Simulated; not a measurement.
Input

```yaml
crystal:
  lattice:
    - [2.47929471, 0.0, 0.0]
    - [0.0, 2.47929471, 0.0]
    - [0.0, 0.0, 3.5024405097]
  atoms:
    - { symbol: Co, position: [0.0, 0.0, 0.0], spin: 1.7 }
    - { symbol: Co, position: [0.5, 0.5, 0.5], spin: -1.7 }
hamiltonian:
  xc: blyp
  pseudopotentials:
    kind: paw
    paw:
      Co: "pseudopotentials/Co.paw"
basis:
  ecutwfc: 420
  fft_grid_basis: typed
kpoints:
  mp_grid: { grid: [21, 21, 15], shift: [0, 0, 0] }
magnetization:
  spin_polarized: true
scf:
  occupations: { method: fermi_dirac, width: 0.05 }
```

Terminal output

```
Engine: dft, aarch64-unknown-linux-gnu
Pseudopotentials: kind: paw
Pseudopotential: Co, paw, valence charge 17, recommended cutoff 420 eV (normal) 
Functional definition: BLYP
  parameter beta = 0.0042
  parameter a = 0.04918
  parameter b = 0.132
  parameter c = 0.2533
  parameter d = 0.349
  exchange = b88_x(beta = beta)
  correlation = lyp_c(a = a, b = b, c = c, d = d)
Crystal: 2 atoms, lattice volume = 21.529 Å³
Basis set: ecut = 420 eV, 403 PW (Γ), exchange–correlation on 36×36×48 points (8 copies of the dense FFT grid, shifted against one another)
Bands: 23, of which v1, the nominal top of the filled ones, is band 17 counted from 1 (16 counted from 0)
Symmetry: 16 space group operations
Space group: P4/mmm (ITA 123), of the structure as read, at distance tolerance 2.8e-5 Å
Magnetic group: BNS 123.350 (UNI 1010), of the structure as read, at distance tolerance 2.8e-5 Å
k-points: 528 of 6615
Non-local potential: Co, projectors of the file, l = 0: 3, l = 1: 2, l = 2: 3, l = 3: 1
PAW form: soft (Blöchl's): semilocal exchange-correlation on the pseudo side does not see the compensation charge
PAW frozen core: Co, regenerated for the run's functional, and the local potential with it (the file was generated under x = pbe(κ = 0.804, μ = 0.2195149727645171), c = pbe(β = 0.06672455060314922))
PAW one-centre angular grid: Co, 590 points (default); XC on 64 Gauss nodes
Initial density: superposition of atomic densities (chi_scale 0.1, normalization cell)
Starting moments: Σ|m| = 3.4 μB on 2 of 2 sites
Starting magnetic order: antiferromagnet; a translation exchanges its spin sublattices: spin-degenerate at every k-point
Initial wavefunctions: pseudopotential atomic-orbital guess
Functional: x = b88, c = lyp
SCF iter   1: F=—  HF=-10267.306560 eV  |F-HF|=—  |Δ(HF+E_count)|=         —  Δρ=1.58e-1 (↑1.58e-1 ↓1.58e-1)  dr2=1.87e0  dr2_m=4.13e0  M=0.000 μB ∫|m|=1.221 μB  β_m=0.30  ethr=3.10e-3  ⟨swp⟩=5.3  Hψ=45937  notcnv=0  defer=22
Mixer restart at iter 1: flushing history
...
SCF iter   2: F=—  HF=-10268.454781 eV  |F-HF|=—  |Δ(HF+E_count)|=   1.14e-8  Δρ=3.66e-5 (↑3.66e-5 ↓6.97e-6)  dr2=3.49e-7  dr2_m=4.35e-8  M=-3.215 μB ∫|m|=3.479 μB  β_m=0.17  ethr=2.47e-11  ⟨swp⟩=2.5  Hψ=50000  notcnv=0  recentre
SCF iter   3: F=-10268.454781 eV  HF=-10268.454781 eV  |F-HF|=1.38e-9  |Δ(HF+E_count)|=   1.17e-8  Δρ=2.89e-6 (↑2.89e-6 ↓7.36e-7)  dr2=1.76e-9  dr2_m=5.34e-10  M=-3.215 μB ∫|m|=3.479 μB  ethr=2.47e-11  ⟨swp⟩=1.0  Hψ=59932  notcnv=0
SCF 3 converged in 3 iterations: F = -10268.454781 eV  dr2 = 1.76e-9
WARN: the starting moments were not kept: 1 of 2 ended reversed and 1 kept their direction, counting a site from 0.1 of the cell's largest site moment. The largest reversed, site 0 (counted from 0, in the order of the report's site_moments_mub), started with +1.7 μB and closes at -1.7e0 μB in its sphere. The starting moments cancel, and the net magnetisation is 3.3e0 μB in size, over 0.1 of its absolute magnetisation of 3.4e0 μB. The SCF closed on another magnetic arrangement than the starting moments describe; that does not show which of the two is lower. This SCF took its magnetisation from a saved state (the deck's checkpoint.read, a session's seed or a resume), or from the single point or search that the run made first, and not from the starting moments. Where the run's atoms have moved since that state, how it is taken is a key of its own (checkpoint.density_extrapolation: follow_atoms, where typed, takes the whole of its magnetisation to them with its atoms, but for some exceptions; the density_extrapolation keyword of a session's seed is the same key). To be rid of a resumed run's state, run its deck in a fresh run directory. To be rid of the state of a single point that the run made first, give starting moments in the input or, where a deck that gives them still makes one, type scf.lower_state_search: off. To try another start, run it without that state.
SCF converged after 3 iterations
Magnetization: -3.2151 μB (15.3925 up, 18.6075 down)
Absolute magnetization: 3.4799 μB (∫|ρ↑−ρ↓|, with the PAW one-centre terms)
Spin contamination: 0.0477 ħ² per cell (⟨S²⟩ above its minimum at these occupations)
Per-site moments (μB) at R_I (Å): [(-1.6681648176650297, 1.0221533185930962), (-1.6681766461271816, 1.0221533185930962)]
Free energy (F): -10268.454781 eV
Harris-Foulkes:  -10268.454781 eV  (|F-HF|=1.38e-9)
Internal energy: -10268.435092 eV  (E = F + TS)
E sigma→0 (E₀):  -10268.444936 eV
Entropy (-TS):   -0.019689 eV (-9.845 meV/atom)
Fermi energy:    19.392485 eV
--- Per-component energies (eV) ---
  E_band       = -464.317068
  E_kinetic    = 909.350430
  E_local      = -5651.094443  (includes V_loc(G=0)·N_el)
  E_nonlocal   = 908.188589
  E_hartree    = 2377.314289
  E_xc         = -315.139392
  E_vxc        = -405.358676  (∫ρ·V_xc dr)
  E_paw        = -3053.418571  (= ΣΔE_a)
  E_vpaw       = -980.031361  (= ΣTr[D̂ρ^β])
  E_aug_tail   = 0.000145  (compensation charges beyond the density's cutoff)
  E_ewald      = -5443.650320
  E_core_change = 0.014181  (= ΣΔE_core)
  E_smearing   = -0.019689  (= −TS)
  E_closure    = -0.000000  (closes the sum)
  Σ components = -10268.454781   (vs F -10268.454781, Δ=0.00e0)
--- Band table (eV; the first three rows and the last of 1056) ---
  k-point 0 ↑: bands = ["-74.4988", "-74.4173", "-38.0472", "-37.8396", "-37.8396", "-37.7059", "-37.7059", "-37.7052", "10.4463", "15.2657", "15.9300", "18.1966", "18.1966", "18.2040", "19.6744", "19.6833", "20.5845", "20.7191", "20.7191", "22.0788", "30.0806", "34.4489", "34.4489"]
  k-point 1 ↑: bands = ["-74.4979", "-74.4181", "-38.0437", "-37.8382", "-37.8382", "-37.7091", "-37.7073", "-37.7073", "10.5065", "15.2660", "15.9521", "18.1758", "18.2165", "18.2165", "19.6573", "19.6840", "20.5742", "20.6792", "20.6792", "21.8249", "30.4352", "34.5486", "34.5486"]
  k-point 2 ↑: bands = ["-74.4953", "-74.4207", "-38.0331", "-37.8338", "-37.8338", "-37.7208", "-37.7117", "-37.7117", "10.6857", "15.2578", "16.0177", "18.0931", "18.2760", "18.2760", "19.5811", "19.7122", "20.5436", "20.5638", "20.5638", "21.1893", "31.3781", "34.8422", "34.8422"]
  k-point 527 ↓: bands = ["-76.4585", "-76.4585", "-39.9238", "-39.9219", "-39.9044", "-39.9019", "-39.8182", "-39.8179", "15.0650", "15.0654", "15.8453", "15.8567", "16.1868", "16.2023", "17.7156", "17.7185", "18.9306", "18.9309", "26.6466", "27.0317", "27.5820", "28.0410", "29.9253"]
```

The run behind this (2 atoms in its input) needed 2.6 min of wall time on 2 threads (processor not recorded). The program was a development build.
